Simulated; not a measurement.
The calculation used DFT PBE, scalar-relativistic, plane waves, PAW. All cells share a 420 eV cutoff and Γ-centred k meshes spaced at most about 0.3 Å⁻¹ (about 0.25 or finer for metals, 2π included). No spin polarisation.

All energies are static (0 K, no zero-point motion).

Compare these two cells of Mg2Cd3Te, each relaxed at this level.

A. Space group P6/mmm (No. 191), hexagonal, a = 5.928 Å, c = 5.108 Å. Mg has 6 Cd at 3.07 Å, 3 Mg at 3.42 Å and 3 Te at 3.42 Å; around Cd lie 4 Cd at 2.96 Å, 4 Mg at 3.07 Å and 4 Te at 3.91 Å; around Te lie 6 Mg at 3.42 Å and 12 Cd at 3.91 Å.

B. Space group P6/mmm (No. 191), hexagonal, a = 5.719 Å, c = 8.139 Å. Mg is surrounded by 1 Te at 2.60 Å, 1 Mg at 2.94 Å and 6 Cd at 3.22 Å; Cd is surrounded by 4 Cd at 2.86 Å and 4 Mg at 3.22 Å; Te is surrounded by 2 Mg at 2.60 Å.

Question: Which would you expect to be lower, and how large is the difference?

Answer: A is lower, by 70 meV/atom. A has space group P6/mmm (No. 191), 25.9 Å³/atom and no gap on its mesh; B has space group P6/mmm (No. 191), 38.4 Å³/atom and no gap. Counting Cd or Mg atoms around Te (for each partner element, those within 1.25 times its shortest distance or 1.15 times the sum of covalent radii, where it is the nearest in units of that sum or under 1.3; the shortest distance is added where it is long for a bond), A has Te 6 from 3.4 Å and B has Te 2. The denser one is the lower, and pressure would at first widen the difference. Both come from invented guesses. The lowest form computed isn't among them: it has space group P6mm (No. 183), 26.2 Å³/atom and lies 22 meV/atom below the best shown.

Spin–orbit coupling, which can matter for Te, is left out. Cells relaxed within their symmetry can be saddle points. Some candidate types were left out of the draw beforehand, so a known form may be missing.
